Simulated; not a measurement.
Crystal: CuO.

```
CELL_PARAMETERS angstrom
0.00000 2.32725 2.32725
2.32725 0.00000 2.32725
2.32725 2.32725 0.00000
ATOMIC_POSITIONS crystal
Cu 0.00000 0.00000 0.00000
O 0.25000 0.25000 0.25000
```

Measurements of this composition are mostly on another form, of space group No. 15.

Base run:

```yaml
Program: an electronic-structure code
Functional: BLYP
Potentials_or_basis: built-in PAW
Cutoff: "420 eV (not typed: the program's choice for these potentials)"
k_mesh: 10 × 10 × 10
Occupations: fermi-dirac, width 0.05 eV
Spin: no spin polarisation
```

Its results: band gap on the k mesh none (metal or under the smearing width); pressure -5.2 GPa.

Task: The run is repeated on the same cell with these changes: functional from BLYP to PBE; cutoff from 420 eV (not typed: the program's choice for these potentials) to 500 eV. What comes out?

Result: Band gap on the k mesh none (metal or under the smearing width); pressure -9.6 GPa.

PBE binds more tightly than BLYP, so the same cell stands under less pressure.

Caveats: an odd number of electrons without spin polarisation forces a metal; a magnetic or distorted state may lie lower; the run has no spin polarisation; semilocal functionals often make such compounds metallic where correlation or magnetic order opens a gap, which also shifts bond lengths; the PAW data sets come from PBE, with cores solved anew for the run's functional, which leaves a small shift of forces and pressure (some runs).

Wall times with 2 atoms in the input: PBE single point, 1.9 s; BLYP band structure, 3.3 s. They ran on 2 threads of Arm Neoverse V1. Launch command: `dft run input.yaml --threads 2 --pin off --max-ram 5632MiB --backend cpu --events-out ev --progress --plain --runs-dir out`. Each time covers all that its run computed. The hosts were shared, so the times are rough. The program was a development build.
